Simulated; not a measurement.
## Computed properties of La3YN4 (ordering on wurtzite)

All numbers come from an electronic-structure code. No magnetic order and no zero-point or thermal motion; the cell was built from a prototype and may be hypothetical.

Structure: an ordered 8-atom cell of La3YN4 on the wurtzite lattice (P3m1), at its r2SCAN minimum. The symmetry is P3m1 (No. 156, trigonal); a = 4.115 Å, c = 11.331 Å in the conventional setting, 20.77 Å³ an atom. Y is surrounded by 4 N at 2.23–2.39 Å; La is surrounded by 4 N at 2.42–2.51 Å; La is surrounded by 4 N at 2.42–2.54 Å; La is surrounded by 4 N at 2.41–2.48 Å; N is surrounded by 1 Y at 2.23 Å and 3 La at 2.42 Å; N is surrounded by 4 La at 2.41–2.51 Å; N is surrounded by 4 La at 2.42–2.54 Å; N is surrounded by 3 Y at 2.39 Å and 1 La at 2.48 Å.

Relaxed lattice by functional, symmetry kept:
```csv
functional,k mesh,a (Å),c (Å),volume (Å³/atom)
PBE,6×6×2,4.085,11.617,20.98
r2SCAN,6×6×2,4.115,11.331,20.77
```

On this one geometry the levels give:
```tsv
level	k mesh	gap (eV)	kind	edges	least direct gap (eV)
PBE	12×12×2	1.28	indirect	H → Γ	1.66
PBE+SOC	12×12×2	1.27	indirect	H → Γ	1.63
r2SCAN	12×12×2	1.62	indirect	H → Γ	1.90
HSE06	6×6×2	2.31	indirect	H → Γ	2.58
PBE0	6×6×2	3.00	indirect	H → Γ	3.29
```
PBE, PBE+SOC: smearing of 0.02 eV; the others have fixed occupations.
Wave cutoffs: 420 eV, 500 eV (r2SCAN).

With HSE06 the valence top lies at H and the conduction bottom at Γ, 2.31 eV higher; the smallest vertical gap, at K, is 2.58 eV. Spin-orbit coupling changes the PBE gap by -0.015 eV, to 1.27 eV.

r2SCAN covers 33 % of the step from PBE to HSE06, while HSE06 needs about 12 times r2SCAN's rough cost (on a coarser mesh). Spin-orbit coupling moves the least or the direct gap by up to 0.03 eV, so it can be left out where a tenth of an eV counts. Among these functionals the gap stays indirect.

r2SCAN (ground state on 6×6×2): The clamped-ion dielectric constant comes out as 6.52 along x and y, 6.37 along z. Born charges, averaged over directions: Y +3.00, La +3.49 to +3.67, N -3.63 to -3.13 e.

Only the levels marked +SOC include spin-orbit coupling.

Timing: 8 timed runs behind this (inputs of 8 atoms) needed 7.1 s to 1.9 min of wall time each (median 29 s), on 4 threads of Intel Xeon 6975P-C (Granite Rapids). Among them: PBE band structure, 7.1 s; r2SCAN single point, 7.6 s; PBE relaxation, 19 s; r2SCAN relaxation, 25 s; PBE0 single point, 97 s; HSE06 single point, 99 s. Launch command: `dft run input.yaml --threads 4 --pin off --max-ram 6451MiB --backend cpu --events-out ev --progress --plain --runs-dir out`. The times give a sense of scale, and aren't a controlled comparison. The hosts were shared, so the times are rough. The program was a development build.
